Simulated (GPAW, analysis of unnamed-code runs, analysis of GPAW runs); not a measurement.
# Local vibrational mode of the C-H pair in GaAs (PBE) (GPAW)

Subject: C-H pair in GaAs. Wanted: its local vibrational mode, in one set-up (PBE, LCAO dzp, h 0.18, 64-site cell, PBE lattice, k: the zone centre alone). The model is a cell of 64 host atoms with C put on another atom's site and H put in between. The frequencies come from force constants among the defect atom and its neighbours, with the masses of the isotopes named. A larger cell tests how far the defect's images disturb the number.

What was measured. C-H stretch, 1H: 2635.15 cm⁻¹, by infrared absorption (quoted in “Hydrogen in Compound Semiconductors”, 1993, E.E. Haller, quoting earlier work (1990)). C-D stretch, 2H: 1968.55 cm⁻¹, by infrared absorption (quoted in “Hydrogen in Compound Semiconductors”, 1993, E.E. Haller, quoting earlier work (1990)).

Calculated with GPAW 26.7.0; GPAW LCAO dzp PAW DFT, PBE; relaxation of all atoms of a defect supercell.

### Step 1. The starting structure

The cell holds 65 atoms: 32 Ga, 31 As, 1 C and 1 H. Its edges and angles: a = 11.533 Å, b = 11.533 Å, c = 11.533 Å, α = 90.0°, β = 90.0°, γ = 90.0°. It derives from GaAs (space group F-43m). Nearest the centre at fractional (0.353, 0.353, 0.603): H65 at 0.43 Å, C16 at 0.67 Å, Ga12 at 2.50 Å, Ga27 at 2.66 Å, Ga57 at 2.68 Å, Ga42 at 2.68 Å, As7 at 3.71 Å, As13 at 3.72 Å.

The host's primitive cell comes from a first run (GPAW LCAO dzp PAW DFT, PBE; relaxation of cell and atoms of a defect-free cell): vectors of 4.078, 4.078 and 4.078 Å. That is 23.97 Å³ an atom, 6.1 % over the diffraction cell's volume. The supercell is built on it.

### Step 2. Relaxation, charge 0

Every later number rests on the structure around the defect, so the atoms are relaxed at the host's lattice first.

File run.py:

```python
import numpy as np
from ase.io import read, write
from ase.parallel import parprint, world
from gpaw import GPAW
from ase.optimize import BFGS

atoms = read('POSCAR')
calc = GPAW(mode='lcao',
            h=0.18,
            basis='dzp',
            xc='PBE',
            kpts={'size': (1, 1, 1), 'gamma': True},
            occupations={'name': 'fermi-dirac', 'width': 0.01},
            nbands=136,
            convergence={'density': 1e-05, 'forces': 0.001},
            maxiter=150,
            symmetry='off',
            txt='gpaw.txt')
atoms.calc = calc
opt = BFGS(atoms, trajectory='relax.traj', logfile='-')
done = opt.run(fmax=0.01, steps=80)
parprint('Converged:', done)
energy = atoms.get_potential_energy()
forces = atoms.get_forces()
parprint(f'Energy: {energy:.6f} eV, largest force {np.linalg.norm(forces, axis=1).max():.4f} eV/A')
calc.write('gs.gpw')
write('final.xyz', atoms)
for s in range(calc.get_number_of_spins()):
    parprint('Levels (eV), spin', s, calc.get_eigenvalues(kpt=0, spin=s)[-16:].round(3))
```

File POSCAR:

```
Ga As Ga As C  Ga As Ga As Ga As Ga As Ga As Ga As H 
 1.0000000000000000
    11.5333821635829494    0.0000000000000000    0.0000000000000003
     0.0000000000000071   -0.0000000000000071  -11.5333821635829725
     0.0000000000000036   11.5333821635829512    0.0000000000000163
 Ga  As  Ga  As  C   Ga  As  Ga  As  Ga  As  Ga  As  Ga  As  Ga  As  H  
   4   4   4   3   1   4   4   4   4   4   4   4   4   4   4   4   4   1
Direct
 -0.0005264361789949 -0.0005243719425919  0.0015668408966266
  0.0016732067445513  0.2495731257016931  0.2501588990355762
  0.2505659607872134 -0.0001281505824576  0.2483658772397317
  0.2496196645891572  0.2483582289928401 -0.0004086860841556
  0.1238491719600557  0.1262503500707992  0.1253454147970025
  0.1252570594554436  0.3759643395904875  0.3735818810113855
  0.3742156416151945  0.1263746689418716  0.3757086317396574
  0.3744983541948997  0.3757761827054678  0.1264673047501750
  0.0016971796590641 -0.0000398226367108  0.4996463239582066
 -0.0005288218544640  0.2500728311353563  0.7483501107758284
  0.2496604042047136  0.0005710908726066  0.7516017556902111
  0.2279632419023136  0.2289618592587188  0.4782186239075956
  0.1255319390334901  0.1266047902438120  0.6253857209848984
  0.1248838842903735  0.3765345807583093  0.8757991687035187
  0.3756421425099536  0.1255656495769031  0.8734917608721675
  0.3858551056888720  0.3872054946421772  0.6379235512857749
 -0.0005331338312187  0.5005081242890514 -0.0015699265603716
 -0.0015052575831061  0.7491401710297836  0.2500445548039206
  0.2493984693882511  0.4984364411287057  0.2495521875848078
  0.2514986651752630  0.7508711586869701 -0.0000466542028604
  0.1251095621067644  0.6263951830594031  0.1239760115753974
  0.1254232836181793  0.8739446175072813  0.3736907673570984
  0.3763822772160169  0.6241420770106447  0.3756003070553194
  0.3745082719869707  0.8735929469163490  0.1258862822018387
  0.0009813701374434  0.5003205261343174  0.5013932935909664
  0.0010635921910058  0.7487663872422008  0.7494049684083168
  0.2516438467020644  0.5003767877248697  0.7495964031583698
  0.2485065688842950  0.7498003003027546  0.4991415858146336
  0.1246766337012646  0.6235654403463275  0.6259190014928950
  0.1260303885628049  0.8762094143735865  0.8756947715757821
  0.3767269899346544  0.6248509839923472  0.8750488971026572
  0.3751959846835149  0.8767224966463221  0.6249589262546885
  0.4982854786335627  0.0000894184419559  0.0002439512376320
  0.4990645923544847  0.2505037045781319  0.2486294579120820
  0.7506254756809165  0.0007967868273109  0.2485925191637255
  0.7486210326405670  0.2510495469637256  0.0000631788938407
  0.6234833181430066  0.1251990852756121  0.1241832177965665
  0.6237228335104350  0.3758225466150064  0.3741637255903603
  0.8749899918595226  0.1267184627302397  0.3752321150805578
  0.8751018706163565  0.3732892843377920  0.1252648871394186
  0.5006085329092649 -0.0009498183556944  0.4986829486837629
  0.5015599748167479  0.2506660302945522  0.7503605185125973
  0.7485240342975101 -0.0006286948313342  0.7506583004133381
  0.7500086240475632  0.2513157921016129  0.4988705274898384
  0.6236196827294365  0.1255072010954904  0.6259190010266865
  0.6249091343515065  0.3734155068754713  0.8743012753281102
  0.8738019297606258  0.1259065850129832  0.8758659231977800
  0.8763477060656918  0.3740694942958985  0.6244299662490617
  0.4983951474034677  0.5004859294278301  0.0004420544249820
  0.5006505309370953  0.7491929963137633  0.2486098036360440
  0.7484506204757105  0.5007183657801340  0.2496992258725904
  0.7511945126181587  0.7490898370943199  0.0008670838888238
  0.6258034388203798  0.6263932727890447  0.1256483582062843
  0.6263590230728920  0.8752644237243052  0.3760441394845193
  0.8739759841206960  0.6236038045414387  0.3750955038822685
  0.8733692881001758  0.8745677249004091  0.1254012586495707
  0.4998619216215424  0.5017102094251673  0.5002514149230763
  0.4986163257746917  0.7494426224211621  0.7508842325785111
  0.7484144464447583  0.5006999642414394  0.7500562260103540
  0.7492969481749308  0.7512511207682003  0.5009733993706175
  0.6233293595390387  0.6247241443689613  0.6253741065876302
  0.6232868880777737  0.8752377942805590  0.8748743286589374
  0.8743523943117631  0.6235336983902159  0.8756615568735090
  0.8755867774377466  0.8736887176800816  0.6259712474594865
  0.3312044950214393  0.3307256368267860  0.5830442313037481
```

Run with:

```bash
$ OMP_NUM_THREADS=1 mpirun -n 4 gpaw python run.py > stdout
```

Log:

```text
__  _  _
 | _ |_)|_||  |
 |__||  | ||/\| - 26.7.0

Input parameters:
  mode=LCAO(),
  basis={'default': 'dzp'},
  convergence={'density': 1e-05, 'forces': 0.001},
  h=0.18,
  kpts=MonkhorstPack(size=(1, 1, 1), gamma=True),
  maxiter=150,
  nbands=136,
  occupations=Occupations(name='fermi-dirac', width=0.01),
  symmetry=Symmetry(point_group=False, time_reversal=False),
  xc=XC(name='PBE')

                    Ga  As        Ga   As
           Ga            Ga
               As             As
             Ga Ga         Ga  Ga
                 As  As         As As
       Ga        Ga  HGa        Ga
            As         C  As         As
         Ga         Ga Gas        Ga   As
           Ga As         Ga As
              Gas  As        Gas As
             Ga Ga         Ga  Ga
                 As  As         As As
       Ga         Ga  Ga        Ga
            As         As As         As
         Ga            Ga
              As            As
              Ga   As        Ga  As

Atoms  # Å, Bohr magnetons
|    | symbol |         x |         y |          z |    initial magnetic moments |
|----|--------|-----------|-----------|------------|-----------------------------|
|  0 |     Ga | -0.006072 |  0.018071 |   0.006048 | ( 0.0000,  0.0000,  0.0000) |
|  1 |     Ga |  0.019298 |  2.885178 |  -2.878422 | ( 0.0000,  0.0000,  0.0000) |
|  2 |     Ga |  2.889873 |  2.864499 |   0.001478 | ( 0.0000,  0.0000,  0.0000) |
|  3 |     Ga |  2.878959 | -0.004714 |  -2.864410 | ( 0.0000,  0.0000,  0.0000) |
|  4 |     As |  1.428400 |  1.445657 |  -1.456094 | ( 0.0000,  0.0000,  0.0000) |
|  5 |     As |  1.444638 |  4.308663 |  -4.336140 | ( 0.0000,  0.0000,  0.0000) |
|  6 |     As |  4.315972 |  4.333191 |  -1.457527 | ( 0.0000,  0.0000,  0.0000) |
|  7 |     As |  4.319233 |  1.458596 |  -4.333970 | ( 0.0000,  0.0000,  0.0000) |
|  8 |     Ga |  0.019574 |  5.762612 |   0.000459 | ( 0.0000,  0.0000,  0.0000) |
|  9 |     Ga | -0.006099 |  8.631008 |  -2.884186 | ( 0.0000,  0.0000,  0.0000) |
| 10 |     Ga |  2.879429 |  8.668510 |  -0.006587 | ( 0.0000,  0.0000,  0.0000) |
| 11 |     Ga |  2.629187 |  5.515478 |  -2.640705 | ( 0.0000,  0.0000,  0.0000) |
| 12 |     As |  1.447808 |  7.212813 |  -1.460181 | ( 0.0000,  0.0000,  0.0000) |
| 13 |     As |  1.440334 | 10.100927 |  -4.342717 | ( 0.0000,  0.0000,  0.0000) |
| 14 |     As |  4.332424 | 10.074314 |  -1.448197 | ( 0.0000,  0.0000,  0.0000) |
| 15 |      C |  4.450214 |  7.357416 |  -4.465789 | ( 0.0000,  0.0000,  0.0000) |
| 16 |     Ga | -0.006149 | -0.018107 |  -5.772551 | ( 0.0000,  0.0000,  0.0000) |
| 17 |     Ga | -0.017361 |  2.883859 |  -8.640120 | ( 0.0000,  0.0000,  0.0000) |
| 18 |     Ga |  2.876408 |  2.878181 |  -5.748658 | ( 0.0000,  0.0000,  0.0000) |
| 19 |     Ga |  2.900630 | -0.000538 |  -8.660084 | ( 0.0000,  0.0000,  0.0000) |
| 20 |     As |  1.442936 |  1.429863 |  -7.224455 | ( 0.0000,  0.0000,  0.0000) |
| 21 |     As |  1.446555 |  4.309918 | -10.079537 | ( 0.0000,  0.0000,  0.0000) |
| 22 |     As |  4.340961 |  4.331942 |  -7.198469 | ( 0.0000,  0.0000,  0.0000) |
| 23 |     As |  4.319347 |  1.451895 | -10.075481 | ( 0.0000,  0.0000,  0.0000) |
| 24 |     Ga |  0.011319 |  5.782760 |  -5.770388 | ( 0.0000,  0.0000,  0.0000) |
| 25 |     Ga |  0.012267 |  8.643174 |  -8.635809 | ( 0.0000,  0.0000,  0.0000) |
| 26 |     Ga |  2.902305 |  8.645382 |  -5.771037 | ( 0.0000,  0.0000,  0.0000) |
| 27 |     Ga |  2.866121 |  5.756791 |  -8.647733 | ( 0.0000,  0.0000,  0.0000) |
| 28 |     As |  1.437943 |  7.218963 |  -7.191819 | ( 0.0000,  0.0000,  0.0000) |
| 29 |     As |  1.453557 | 10.099722 | -10.105658 | ( 0.0000,  0.0000,  0.0000) |
| 30 |     As |  4.344936 | 10.092273 |  -7.206645 | ( 0.0000,  0.0000,  0.0000) |
| 31 |     As |  4.327279 |  7.207890 | -10.111576 | ( 0.0000,  0.0000,  0.0000) |
[...]
| 36 |     As |  7.190871 |  1.432253 |  -1.443969 | ( 0.0000,  0.0000,  0.0000) |
[...]
| 64 |      H |  3.819908 |  6.724472 |  -3.814385 | ( 0.0000,  0.0000,  0.0000) |

Unit cell  # Å
| periodic |         x |         y |          z |   lengths |    angles |
|----------|-----------|-----------|------------|-----------|-----------|
|      yes | 11.533382 |  0.000000 |   0.000000 | 11.533382 | 90.000000 |
|      yes |  0.000000 | -0.000000 | -11.533382 | 11.533382 | 90.000000 |
|      yes |  0.000000 | 11.533382 |   0.000000 | 11.533382 | 90.000000 |

Number of symmetries: 1
Symmetry operations  # r_c * U_cc + t_c -> r_c
|   | kind |            matrix            |
|---|------|------------------------------|
| 0 |  E   |  1, 0, 0,  0, 1, 0,  0, 0, 1 |

BZ-sampling:
  Number of BZ points: 1
  Number of IBZ points: 1

  Monkhorst-Pack size: [1, 1, 1]
  Monkhorst-Pack shift: [0, 0, 0]

K-points  # in reciprocal-cell coordinates
|   |                                coordinates |     weight |
|---|--------------------------------------------|------------|
| 0 | (  0.00000000,   0.00000000,   0.00000000) | 1.00000000 |

basis functions: 837
Spin-components: 1 (collinear spins)
Bands:           136
Projectors:      323
Spin-degeneracy: 2
Datatype:        <class 'float'>

Density:
  Valence electrons: 256.0
  Components: 1
  Grid points: [64 64 64]
  Charge: 0.0  # |e|

Potential:
  Grid points: [64 64 64]

species:
  Ga:
    name:    Gallium
    Z:       31.0
    valence: 3
    core:    28
    charge:  0.0  # [|e|]
    compensation charges:
      type: gauss
      rc: 0.37  # [Å]
      lmax: 2
    cutoffs:
      filter: 2.06  # [Å]
      core: 4.17  # [Å]
    projectors
    | kind |    occ | energy [eV] | rcut [Å] |
    |------|--------|-------------|----------|
    |   4s |  2.000 |      -8.945 |    1.164 |
    |   4p |  1.000 |      -2.580 |    1.164 |
    |    s |        |      18.266 |    1.164 |
    |    p |        |      24.631 |    1.164 |
    |    d |        |       0.000 |    1.164 |

    LCAO basis set for Ga:
      Name: dzp
      File: <dir>
      Number of radial functions: 5
      Number of spherical harmonics: 13
        l=0, rc=7.2656 Bohr: 4s-sz confined orbital
        l=1, rc=10.3438 Bohr: 4p-sz confined orbital
        l=0, rc=4.1406 Bohr: 4s-dz split-valence wave
        l=1, rc=6.0938 Bohr: 4p-dz split-valence wave
        l=2, rc=10.3438 Bohr: d-type Gaussian polarization
      Number of RI-basis functions 0

  As:
    name:    Arsenic
    Z:       33.0
    valence: 5
    core:    28
    charge:  0.0  # [|e|]
    compensation charges:
      type: gauss
      rc: 0.33  # [Å]
      lmax: 2
    cutoffs:
      filter: 1.87  # [Å]
[...]
| 15 |      C |  4.528105 |  7.418199 |  -4.531873 | ( 0.0000,  0.0000,  0.0000) |
[...]
| 64 |      H |  3.878485 |  6.773398 |  -3.879712 | ( 0.0000,  0.0000,  0.0000) |

Unit cell  # Å
| periodic |         x |         y |          z |   lengths |    angles |
|----------|-----------|-----------|------------|-----------|-----------|
|      yes | 11.533382 |  0.000000 |   0.000000 | 11.533382 | 90.000000 |
|      yes |  0.000000 | -0.000000 | -11.533382 | 11.533382 | 90.000000 |
|      yes |  0.000000 | 11.533382 |   0.000000 | 11.533382 | 90.000000 |

Initialization done in: 2.424 s

convergence criteria:
- Maximum integral of absolute [dens]ity change: 1e-05 electrons / valence electron
- Maximum change in the atomic [forces] across last 2 cycles: 0.001 eV/Ang OR
Maximum error relative to the maximum force is below inf
- Maximum [total energy] change in last 3 cyles: 0.0005 eV / valence electron
- Maximum integral of absolute [eigenst]ate change: 4e-08 eV^2 / valence electron
maximum number of iterations: 150

SCF iterations
|iter     | |      energy | eigst |  dens |force |
|---------|-|-------------|-------|-------|------|
|iter:   1| | -257.255032c|      c|       |      |
|iter:   2| | -257.255031c|      c| -4.17 |      |
|iter:   3| | -257.255028c|      c| -4.22 |      |
|iter:   4| | -257.255026c|      c| -4.50 |      |
|iter:   5| | -257.255027c|      c| -4.87 |      |
|iter:   6| | -257.255026c|      c| -5.26c|-1.96 |
|iter:   7| | -257.255026c|      c| -5.58c|-3.75c|

Converged in 7 steps
SCF loop duration: 38.499 s (5.500 s/step)
Energy contributions relative to reference atoms: (reference = -3599941.788809)

Energy contributions:
  Kinetic:         785.630395
  Coulomb:        -703.672454
  Zero:              1.831775
  External:          0.000000
  Xc:             -341.042609
  Entropy:          -0.004267
  Spinorbit:         0.000000
  ----------------------------
  Free energy:    -257.257160
  Extrapolated:   -257.255026

dipole moment: (114.960092, 111.533033, -116.456980)  # |e|*Ang

Fermi level: 4.346
Eigenvalues  # (at kpt = [0.000, 0.000, 0.000])
| band index |      eig [eV] | occ [0-2] |
|------------|---------------|-----------|
[...]
|        ... |               |           |
[...]
Gap: 0.085 eV
Transition (v -> c):
  (s=0, k=0, n=127, [0.00, 0.00, 0.00]) -> (s=0, k=0, n=128, [0.00, 0.00, 0.00])
No difference between direct/indirect transitions

Forces  # eV/Ang
|        x |        y |        z |
|----------|----------|----------|
[...]
Ga            Ga   As
           Ga           AGa
               As             As
             Ga Ga             Ga
                 As  As    Ga   As As
       Ga        Ga   Ga        Ga
            As       HaC  As         As
         Ga            GaAs       Ga   As
           Ga As         Ga As
              GaAs As        Gas As
             Ga Ga         Ga  Ga
                 As  As         As As
       Ga         Ga  Ga        Ga
            As         As As         As
         Ga   As       Ga
                            As
               Ga  As        Ga  As

Atoms  # Å, Bohr magnetons
|    | symbol |         x |         y |          z |    initial magnetic moments |
|----|--------|-----------|-----------|------------|-----------------------------|
[...]
| 15 |      C |  4.528380 |  7.418156 |  -4.532049 | ( 0.0000,  0.0000,  0.0000) |
[...]
| 48 |     Ga |  5.788727 |  0.007710 |  -5.792619 | ( 0.0000,  0.0000,  0.0000) |
| 49 |     Ga |  5.754369 |  2.932887 |  -8.619726 | ( 0.0000,  0.0000,  0.0000) |
| 50 |     Ga |  8.615813 |  2.932578 |  -5.756933 | ( 0.0000,  0.0000,  0.0000) |
| 51 |     Ga |  8.648748 |  0.001514 |  -8.652849 | ( 0.0000,  0.0000,  0.0000) |
| 52 |     As |  7.213683 |  1.470855 |  -7.216953 | ( 0.0000,  0.0000,  0.0000) |
| 53 |     As |  7.197593 |  4.343125 | -10.095334 | ( 0.0000,  0.0000,  0.0000) |
| 54 |     As | 10.090204 |  4.342644 |  -7.201435 | ( 0.0000,  0.0000,  0.0000) |
| 55 |     As | 10.085570 |  1.439221 | -10.091434 | ( 0.0000,  0.0000,  0.0000) |
| 56 |     Ga |  5.630732 |  6.047458 |  -5.633913 | ( 0.0000,  0.0000,  0.0000) |
| 57 |     Ga |  5.787247 |  8.673566 |  -8.657999 | ( 0.0000,  0.0000,  0.0000) |
| 58 |     Ga |  8.653641 |  8.674689 |  -5.793045 | ( 0.0000,  0.0000,  0.0000) |
| 59 |     Ga |  8.630869 |  5.777440 |  -8.634987 | ( 0.0000,  0.0000,  0.0000) |
| 60 |     As |  7.198555 |  7.226962 |  -7.203000 | ( 0.0000,  0.0000,  0.0000) |
| 61 |     As |  7.212490 | 10.098543 | -10.120466 | ( 0.0000,  0.0000,  0.0000) |
| 62 |     As | 10.117685 | 10.099129 |  -7.217370 | ( 0.0000,  0.0000,  0.0000) |
| 63 |     As | 10.070632 |  7.231026 | -10.073811 | ( 0.0000,  0.0000,  0.0000) |
| 64 |      H |  3.878344 |  6.773249 |  -3.879754 | ( 0.0000,  0.0000,  0.0000) |

Unit cell  # Å
| periodic |         x |         y |          z |   lengths |    angles |
|----------|-----------|-----------|------------|-----------|-----------|
|      yes | 11.533382 |  0.000000 |   0.000000 | 11.533382 | 90.000000 |
|      yes |  0.000000 | -0.000000 | -11.533382 | 11.533382 | 90.000000 |
|      yes |  0.000000 | 11.533382 |   0.000000 | 11.533382 | 90.000000 |

Initialization done in: 2.307 s

convergence criteria:
- Maximum integral of absolute [dens]ity change: 1e-05 electrons / valence electron
- Maximum change in the atomic [forces] across last 2 cycles: 0.001 eV/Ang OR
Maximum error relative to the maximum force is below inf
- Maximum [total energy] change in last 3 cyles: 0.0005 eV / valence electron
- Maximum integral of absolute [eigenst]ate change: 4e-08 eV^2 / valence electron
maximum number of iterations: 150

SCF iterations
|iter     | |      energy | eigst |  dens |force |
|---------|-|-------------|-------|-------|------|
|iter:   1| | -257.255041c|      c|       |      |
|iter:   2| | -257.255040c|      c| -4.32 |      |
|iter:   3| | -257.255036c|      c| -4.38 |      |
|iter:   4| | -257.255035c|      c| -4.75 |      |
|iter:   5| | -257.255035c|      c| -5.13c|-1.80 |
|iter:   6| | -257.255035c|      c| -5.57c|-3.72c|

Converged in 6 steps
SCF loop duration: 34.854 s (5.809 s/step)
Energy contributions relative to reference atoms: (reference = -3599941.788809)

Energy contributions:
  Kinetic:         785.639047
  Coulomb:        -703.682993
  Zero:              1.831890
  External:          0.000000
  Xc:             -341.040823
  Entropy:          -0.004311
  Spinorbit:         0.000000
  ----------------------------
  Free energy:    -257.257190
  Extrapolated:   -257.255035

dipole moment: (114.950045, 111.485148, -116.446630)  # |e|*Ang

Fermi level: 4.346
Eigenvalues  # (at kpt = [0.000, 0.000, 0.000])
| band index |      eig [eV] | occ [0-2] |
|------------|---------------|-----------|
[...]
|        ... |               |           |
[...]
|        128 |         4.385 |     0.041 |
|        129 |         5.038 |     0.000 |
|        130 |         5.155 |     0.000 |
|        131 |         5.226 |     0.000 |
|        132 |         5.226 |     0.000 |
|        133 |         5.676 |     0.000 |
|        134 |         5.950 |     0.000 |
|        135 |         5.950 |     0.000 |

Gap: 0.085 eV
Transition (v -> c):
  (s=0, k=0, n=127, [0.00, 0.00, 0.00]) -> (s=0, k=0, n=128, [0.00, 0.00, 0.00])
No difference between direct/indirect transitions

Forces  # eV/Ang
|        x |        y |        z |
|----------|----------|----------|
[...]
|  0.00150 | -0.00002 |  0.00022 |  # Ga  57
| -0.00002 |  0.00142 | -0.00099 |  # Ga  58
|  0.00159 | -0.00242 | -0.00198 |  # Ga  59
| -0.00192 | -0.00002 |  0.00108 |  # As  60
|  0.00120 |  0.00214 |  0.00078 |  # As  61
| -0.00222 |  0.00087 | -0.00188 |  # As  62
|  0.00005 | -0.00094 | -0.00063 |  # As  63
| -0.00489 | -0.00620 |  0.00323 |  # H   64

# Writing to gs.gpw (mode='')
```

Elapsed: 28 min, on 4 MPI ranks of Arm Neoverse V2, shared host; peak memory 2.8 GiB; 1.8 h of CPU time.

[end of part 1 of 2]

[Logs are printed without paths, hosts, clocks, repeated set-up lines and the standing remarks that a program may print on its own settings, such as how far it seeks lower states.]

[Hosts, paths, dates, database ids (printed as entryN), source tags and the programs' standing remarks are cut or masked in the printed files.]

[For some hosts the program warned that the k-mesh of the response run may be too coarse for force constants and the static dielectric constant; such warnings are not shown here.]
